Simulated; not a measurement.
Elements on the sites of an ideal wurtzite lattice, at a guessed lattice constant:

```xyz
16
Lattice="0.0000 0.0000 -6.5839 4.0641 7.0393 0.0000 4.0641 -7.0393 0.0000" Properties=species:S:1:pos:R:3 pbc="T T T"
Be    2.0321   -1.1732    0.0000
Be    6.0962   -1.1732    0.0000
Be    4.0641   -2.3465   -3.2919
Be    2.0321    1.1732   -3.2919
Be    6.0962    1.1732   -3.2919
Mg    4.0641   -4.6928    0.0000
Zn    4.0641    4.6928   -3.2919
Cd    4.0641    2.3465    0.0000
Te    2.0321   -1.1732   -4.0952
Te    4.0641   -4.6928   -4.0952
Te    4.0641    2.3465   -4.0952
Te    6.0962   -1.1732   -4.0952
Te    4.0641   -2.3465   -0.8032
Te    2.0321    1.1732   -0.8032
Te    6.0962    1.1732   -0.8032
Te    4.0641    4.6928   -0.8032
```

Cell and atoms were relaxed without symmetry on coarser meshes and computed once more. Theory: DFT PBEsol, scalar-relativistic, plane waves, PAW.

Cutoff 420 eV; k points 4×3×3 on the computed 16-atom cell (Γ-centred); Gaussian smearing, width 0.02 eV; no spin polarisation.

The relaxation ran on 2×2×2 (shifted) and then 3×3×3 k points with a smearing of 0.1 eV, from sites shaken by 0.02 Å.

Q: What does the relaxation give?

A: A volume of 25.41 Å³/atom and a gap on the mesh of 1.60 eV. It lies 0.37 eV/atom below the elements' standard states (static lattices, no corrections for gases). The atoms leave their sites by 0.16 Å (root mean square) and 0.28 Å at most, and the cell stretches by up to 1.4 % at fixed volume.

```
Be Mg Zn Cd Te
1.0
    -0.00003    0.00430   -6.83600
     4.10888    7.23709   -0.00454
     4.10879   -7.23703    0.00459
Be Mg Zn Cd Te
5 1 1 1 8
Direct
  0.00139 0.17146 0.33611
  0.00139 0.66333 0.82797
  0.50140 0.33735 0.66207
  0.49918 0.32780 0.17099
  0.49919 0.82842 0.67161
  0.99271 0.17002 0.82931
  0.49828 0.83727 0.16216
  0.99157 0.66548 0.33385
  0.63891 0.18131 0.34099
  0.59130 0.16790 0.83151
  0.58913 0.65989 0.33952
  0.63891 0.65844 0.81812
  0.13986 0.34582 0.65361
  0.14578 0.31243 0.17667
  0.14578 0.82267 0.68691
  0.11363 0.84641 0.15302
```

Spin-orbit coupling is left out, which matters for the bands of heavy elements. The gap is read on a mesh, which can miss the band edges, so it can be too wide.

Cost: 2 runs of about 2.7 core-minutes in all (earlier runs that led there not counted), on Intel Xeon 6975P-C (Granite Rapids) (shared hosts).